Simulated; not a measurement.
**LaRuO3, perovskite type: relaxing cell and atoms**

Aim: in LaRuO3, perovskite type, a borrowed structure type, volume estimated, relax cell and atoms, then read levels, charges and fields where it ends.

All numbers below are computed with an electronic-structure code (DFT, r2SCAN, collinear spin, plane waves, PAW).

## Step 1: The system as given

Symmetry: Pm-3m, No. 221, cubic system. The conventional cell has a = 4.083 Å, b = 4.083 Å, c = 4.083 Å, α = 90.00°, β = 90.00°, γ = 90.00°. Ru (site symmetry m-3m) has 6 O at 2.04 Å as nearest neighbours. Around O (site symmetry 4/mmm) lie 2 Ru at 2.04 Å and 4 La at 2.89 Å. La (site symmetry m-3m) is surrounded by 12 O at 2.89 Å.

Coordinates:

```cif
data_structure
_symmetry_space_group_name_H-M 'P 1'
_symmetry_Int_Tables_number 1
_cell_length_a 4.0835
_cell_length_b 4.0835
_cell_length_c 4.0835
_cell_angle_alpha 90.000
_cell_angle_beta 90.000
_cell_angle_gamma 90.000
_cell_volume 68.09
loop_
_atom_site_label
_atom_site_type_symbol
_atom_site_fract_x
_atom_site_fract_y
_atom_site_fract_z
_atom_site_occupancy
Ru1 Ru 0.00000 0.00000 0.00000 1
O1 O 0.50000 0.00000 0.00000 1
O2 O 0.00000 0.50000 0.00000 1
O3 O 0.00000 0.00000 0.50000 1
La1 La 0.50000 0.50000 0.50000 1
```

It starts from an earlier solution of the starting cell (checkpoint.read).

## Step 2: Relaxing

input.yaml

```yaml
crystal:
  lattice:
    - [4.08346383, 0.0, 0.0]
    - [0.0, 4.08346383, 0.0]
    - [0.0, 0.0, 4.08346383]
  atoms:
    - { symbol: Ru, position: [0.0, 0.0, 0.0], spin: 5.0 }
    - { symbol: O, position: [0.5, 0.0, 0.0] }
    - { symbol: O, position: [0.0, 0.5, 0.0] }
    - { symbol: O, position: [0.0, 0.0, 0.5] }
    - { symbol: La, position: [0.5, 0.5, 0.5] }
kpoints:
  mp_grid: { grid: [6, 6, 6], shift: [0, 0, 0] }
magnetization:
  spin_polarized: true
scf:
  occupations: { method: fermi_dirac }
  lower_state_search: "off"
hamiltonian:
  pseudopotentials: { kind: paw }
  xc: r2scan
basis:
  ecutwfc: 500
  fft_grid_basis: typed
relax:
  max_steps: 80
  cell: { p_target: 0.0 }
output:
  forces: true
  stress: true
  eigenvalues: true
  bader: true
  populations: true
  elf: true
  write_potential: true
  volumetric_format: npy
  dos:
    e_range: [-12, 8]
    de: 0.05
    projected: { site_lists: { La: [La], O: [O], Ru: [Ru] } }
  write_density: true
checkpoint:
  read: saved_state
```

Started as:

```
$ dft run input.yaml --threads 2 --pin off --max-ram 4096MiB --backend cpu --events-out ev --progress --plain --runs-dir out
```

What does the calculation give? Wanted: moves; energy gained; largest move; cell; volume; pressure at the end; character; Bader charges; net moment.

The runs gave:

```
                                                 quantity                                                                      value
                                                    moves                                                                          3
                                            energy gained                                                              62.9 meV/atom
                                             largest move                                                                     0.00 Å
                     space group (0.01 Å), before / after                                                              Pm-3m / Pm-3m
                                                     cell  a = 3.960 Å, b = 3.960 Å, c = 3.960 Å, α = 90.00°, β = 90.00°, γ = 90.00°
                                                   volume                                                     12.42 Å³/atom (-8.8 %)
                                      pressure at the end                                                                  -0.01 GPa
           formation energy (elements from separate runs)                                                              -2.23 eV/atom
                                                character                                                                      metal
density of states, mean within 0.25 eV of the Fermi level                                                        2.5 per eV per cell
                                            Bader charges                                              Ru +1.58, O -1.23, La +2.12 e
                                               net moment                                                           0.92 μB per cell
                                           largest moment                                                0.71 μB on Ru (Bader basin)
```

What this shows: The volume shrank by 8.8 %, and the atoms end where they began within the cell; the energy fell by 62.9 meV per atom. With 48 symmetry operations imposed, the end may be a saddle point towards distortions that break them. It is a metal; within 0.25 eV of the Fermi level the density of states averages 2.5 per eV per cell, mostly Ru d (66 %) and O p (23 %). The one magnetic atom, Ru, carries 0.71 μB, and a cell this small cannot hold opposed moments. Set against separate runs on the elements (Ru hcp, O2 molecule, La dhcp), it forms at -2.23 eV per atom, so it is bound against them, though other compounds may compete.

Limits of this run: one start, so the state may not be the lowest.

The run behind this (5 atoms in its input) needed 57 s on 2 threads of Intel Xeon Platinum 8375C (Ice Lake), with a peak memory of 0.63 GiB. The host was shared, so the time is rough. The program was a development build.
